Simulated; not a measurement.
# EuCl2 (Fm-3m): a series of runs, part 3 of 3

The steps go on from the part before.

### Step 6. Single point, PBE+U, collinear spin, random start

Contents of input.yaml:

```yaml
crystal:
  lattice:
    - [0.0, 3.57117409, 3.57117409]
    - [3.57117409, 0.0, 3.57117409]
    - [3.57117409, 3.57117409, 0.0]
  atoms:
    - { symbol: Eu, position: [0.0, 0.0, 0.0], spin: -2.89 }
    - { symbol: Cl, position: [0.25, 0.25, 0.25] }
    - { symbol: Cl, position: [0.75, 0.75, 0.75] }
hamiltonian:
  xc: pbe
  pseudopotentials: { kind: paw }
  hubbard: { sites: [{ species: Eu, l: f, u_eff: 7.0 }] }
magnetization:
  spin_polarized: true
kpoints:
  mp_grid: { grid: [5, 5, 5] }
scf:
  occupations: { method: gaussian, width: 0.05 }
output:
  forces: true
  stress: true
  eigenvalues: true
```

Potentials or basis: built-in PAW.

The run is started by

```bash
dft run input.yaml --threads 2 --pin off --max-ram 5632MiB --backend cpu --events-out ev --progress --plain --runs-dir out
```

The log of the run:

```text
Warning: RAYON_NUM_THREADS=2 ignored (pool sized by the plan → 2); use --threads N
Eu: projections on atomic orbitals take those of the free atom [Kr 4d10] 4f7 5s2 5p6 5d0 6s2, of charge +0.00 (hamiltonian.pseudopotentials.projection_atoms); the dataset's partial waves leave at most 1.0e-3 of an orbital's norm unspanned inside its sphere
Cl: projections on atomic orbitals take those of the free atom [Ne] 3s2 3p5, of charge +0.00 (hamiltonian.pseudopotentials.projection_atoms); the dataset's partial waves leave at most 2.1e-7 of an orbital's norm unspanned inside its sphere
band count auto-derived: 23 (N_el = 31.0; filled up to band 16; 21 by the electrons, moments and atoms)
Engine: dft, x86_64-unknown-linux-gnu
Pseudopotentials: kind: paw
Pseudopotential: Eu, paw, valence charge 17, recommended cutoff 420 eV (normal), Eu.paw
Pseudopotential: Cl, paw, valence charge 7, recommended cutoff 420 eV (normal), Cl.paw
Functional definition: PBE
  parameter kappa = 0.804
  parameter beta = 0.06672455060314922
  exchange = pbe_x(kappa = kappa, mu = beta*pi^2/3)
  correlation = pbe_c(beta = beta)
Crystal: 3 atoms, lattice volume = 91.088 Å³
Basis set: ecut = 420 eV, 1807 PW (Γ), exchange–correlation on 72×72×72 points (8 copies of the dense FFT grid, shifted against one another)
Bands: 27, of which v1, the nominal top of the filled ones, is band 16 counted from 1 (15 counted from 0)
[... 55 lines left out ...]
  E_kinetic    = 668.713057
  E_local      = -2878.162915  (includes V_loc(G=0)·N_el)
  E_nonlocal   = 542.015422
  E_hartree    = 1118.663286
  E_xc         = -389.934756
  E_vxc        = -444.849452  (∫ρ·V_xc dr)
  E_hubbard    = 0.053250  (on-site DFT+U / exact-exchange correction)
  E_vhub       = -24.416251  (the Hubbard potential's part of the band-sum identity)
  E_paw        = -7712.807945  (= ΣΔE_a)
  E_vpaw       = -224.494141  (= ΣTr[D̂ρ^β])
  E_aug_tail   = 0.000180  (compensation charges beyond the density's cutoff)
  E_ewald      = -2281.066204
  E_smearing   = -0.000000  (= −TS)
  E_closure    = -0.000000  (closes the sum)
  Σ components = -10932.526625   (vs F -10932.526625, Δ=0.00e0)
--- Forces (eV/Å), atoms counted from 1 ---
  atom   1  Eu     0.00000000    -0.00000000    -0.00000000
  atom   2  Cl    -0.00000000    -0.00000000     0.00000000
  atom   3  Cl     0.00000000     0.00000000    -0.00000000
  max |Σ_I F_I| component: 5.78e-19 eV/Å
--- Stress (GPa, compression-positive) ---
       -1.547594      -0.000000      -0.000000
        0.000000      -1.547594      -0.000000
       -0.000000      -0.000000      -1.547594
  P = ⅓ Tr σ = -1.5476 GPa (-15.476 kbar)
--- Band table (eV; the first three rows and the last of 20) ---
  k-point 0 ↑: bands = ["-31.3622", "-11.0075", "-11.0075", "-11.0075", "-9.6783", "-8.9548", "1.5130", "1.5130", "1.5130", "3.1414", "3.1414", "3.1414", "8.5608", "9.6224", "9.6224", "12.6077", "12.6077", "12.6077", "12.7525", "12.7525", "12.7525", "15.2824", "15.2824", "15.2824", "15.3083", "15.3507", "15.3507"]
  k-point 1 ↑: bands = ["-31.3616", "-11.1308", "-11.0120", "-11.0120", "-9.4836", "-9.0163", "1.6478", "1.6478", "1.7550", "2.7486", "2.9621", "2.9621", "9.3525", "9.8774", "9.8774", "11.3842", "12.1839", "12.1839", "13.1277", "13.4870", "13.4870", "15.1944", "15.1944", "15.2822", "15.2851", "15.3256", "15.3445"]
  k-point 2 ↑: bands = ["-31.3606", "-11.2784", "-11.0193", "-11.0193", "-9.3393", "-8.9863", "1.9470", "1.9470", "2.0807", "2.2775", "2.6139", "2.6139", "10.1808", "10.1808", "10.4926", "11.5327", "11.9107", "12.0238", "12.0238", "14.6118", "14.6118", "14.9951", "14.9951", "15.1922", "15.2894", "15.3220", "15.3603"]
  k-point 9 ↓: bands = ["-34.5188", "-13.4469", "-13.4115", "-13.3762", "-9.2301", "-9.1850", "1.1924", "1.4538", "2.0381", "2.4379", "2.7683", "3.0537", "3.5570", "3.5734", "3.5944", "3.6350", "3.6537", "3.6582", "4.0272", "9.1090", "9.6665", "10.0390", "10.0968", "10.7305", "11.7645", "12.9424", "14.2285"]
Occupation matrices written to <dir>
```

Wall time 16 s (2 threads of Intel Xeon Platinum 8488C (Sapphire Rapids), shared host); peak memory 0.44 GiB.

Results:

```yaml
Free_energy: -10932.5266 eV
Pressure: -1.5 GPa
Band_gap_on_the_k_mesh: 4.16 eV, indirect (least direct gap 4.34 eV)
Net_moment: -7.00 μB per cell
Absolute_moment: 7.09 μB per cell
Site_moments: Eu -6.91; Cl +0.02 μB
```

Levels at points of the mesh, in eV from the valence-band top:
Spin up:
| k point | band 9 | band 10 | band 11 | band 12 | band 13 | band 14 | band 15 | band 16 |
| --- | --- | --- | --- | --- | --- | --- | --- | --- |
| (0.00, 0.00, 0.00) | -2.60 | -0.97 | -0.97 | -0.97 | 4.44 | 5.51 | 5.51 | 8.49 |
Spin down:
| k point | band 15 | band 16 | band 17 | band 18 | band 19 | band 20 | band 21 | band 22 | band 23 | band 24 |
| --- | --- | --- | --- | --- | --- | --- | --- | --- | --- | --- |
| (0.00, 0.00, 0.00) | -0.53 | -0.47 | -0.18 | -0.18 | -0.18 | 4.16 | 4.83 | 4.83 | 7.62 | 7.62 |

Eigenvalues of the final occupation matrices:
```tsv
site	spin	trace	eigenvalues
site 1	1	0.01	0.00 0.00 0.00 0.00 0.00 0.00 0.00
site 1	2	7.00	1.00 1.00 1.00 1.00 1.00 1.00 1.00
```

Caveat: the magnetic or orbital state may not be the lowest; odd divisions of the mesh miss points on the zone boundary, where band edges often lie, so the gap on the mesh can be too wide; spin-orbit coupling is left out, which moves the levels of the heavy elements; a cell with one magnetic atom can't hold antiferromagnetic order, which such compounds often take. The state reached can hang on the start; a lower one may exist.

### Step 7. Overview

```tsv
level	spin	U	fixed moment (μB)	gap on the mesh (eV)	pressure (GPa)	moment (μB)
LDA+U	collinear, program default start	Eu f U = 3 eV	-	2.16	-5.5	7.00
LDA+U	collinear, ferromagnetic start	Eu f U = 5 eV	2	-	-7.5	2.00
PBE+U	collinear, ferromagnetic start	Eu f U = 4 eV	2	-	-2.6	2.00
LDA+U	collinear, random start	Eu f U = 5 eV	-	3.04	-5.4	7.00
PBE+U	collinear, random start	Eu f U = 7 eV	-	4.16	-1.5	7.00
```

Alike in all rows: task single point; potentials or basis built-in PAW; cell as given; k mesh 5 × 5 × 5; cutoff (eV) 420; smearing gaussian 0.05 eV.

On the cell as given the gap runs from 2.16 eV (LDA+U) to 4.16 eV (PBE+U). The pressure there spans -7.5 GPa (LDA+U) to -1.5 GPa (PBE+U); a positive pressure means that this level wants a larger cell, a negative one a smaller.

Caveats: the magnetic or orbital state may not be the lowest; spin-orbit coupling is left out, which moves the levels of the heavy elements; a cell with one magnetic atom can't hold antiferromagnetic order, which such compounds often take; odd divisions of the mesh miss points on the zone boundary, where band edges often lie, so the gap on the mesh can be too wide (some runs); the PAW data sets come from PBE, with cores solved anew for the run's functional, which leaves a small shift of forces and pressure (some runs); the total moment is fixed, so each spin has its own Fermi level (some runs); the thresholds are loose for stress (some runs).

Total energies depend on the potentials used, so only differences within one code and one set of settings carry meaning.
